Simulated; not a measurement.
# Structure relaxation of MnNbP

Level of theory: DFT PBE, scalar-relativistic, plane waves, PAW. Cutoff 420 eV, Γ-centred k mesh, Gaussian smearing, no spin polarisation in the final step.

MnNbP was placed on the matlockite structure type (P4/nmm, No. 129), with Mn in place of Pb, Nb in place of Cl, P in place of F, at a guessed volume.

```yaml
crystal:
  lattice:
    - [3.55474, 0.00000, 0.00000]
    - [0.00000, 3.55474, 0.00000]
    - [0.00000, 0.00000, 6.25590]
  atoms:
    - { symbol: Mn, position: [0.50000, 0.00000, 0.20550] }
    - { symbol: Mn, position: [0.00000, 0.50000, 0.79450] }
    - { symbol: Nb, position: [0.50000, 0.00000, 0.64850] }
    - { symbol: Nb, position: [0.00000, 0.50000, 0.35150] }
    - { symbol: P, position: [0.00000, 0.00000, 0.00000] }
    - { symbol: P, position: [0.50000, 0.50000, 0.00000] }
```

Cell and atoms relax at zero pressure; the relaxation can't lower the symmetry of the start. After a coarse first stage the cell is made exact in the group found at 0.06 Å.

Energies over the elements count from the elements' standard structures at the same level, with no empirical corrections.

Task: Which crystal results?

Result: It keeps P4/nmm (No. 129). The result still has the matlockite structure. Conventional cell: a = 3.958 Å, c = 5.401 Å. Mn is coordinated by 4 P at 2.28 Å and 1 Nb at 2.38 Å; around Nb lie 1 Mn at 2.38 Å and 4 P at 2.74 Å (next Mn at 2.90 Å); P is coordinated by 4 Mn at 2.28 Å, 4 Nb at 2.74 Å and 4 P at 2.80 Å.

```
Mn Nb P
1.0
     3.95804    0.00000    0.00000
     0.00000    3.95804    0.00000
     0.00000    0.00000    5.40141
Mn Nb P
2 2 2
Direct
  0.50000 0.00000 0.20924
  0.00000 0.50000 0.79076
  0.50000 0.00000 0.65028
  0.00000 0.50000 0.34972
  0.00000 0.00000 0.00000
  0.50000 0.50000 0.00000
```

Task: What are its volume, energy, density and gap?

Result: The volume per atom is 14.10 Å³, the density is 7.02 g/cm³ and the energy over the elements is -0.26 eV/atom. The gap on the 10×10×8 mesh is 0 eV (a metal).

The final run used a 10×10×8 mesh on its 6-atom cell and 0.10 eV smearing. For metals, differences of a few meV/atom aren't resolved. Symmetry constrained the relaxation, so the result can be a saddle point. The steps took roughly 4 core-minutes in all.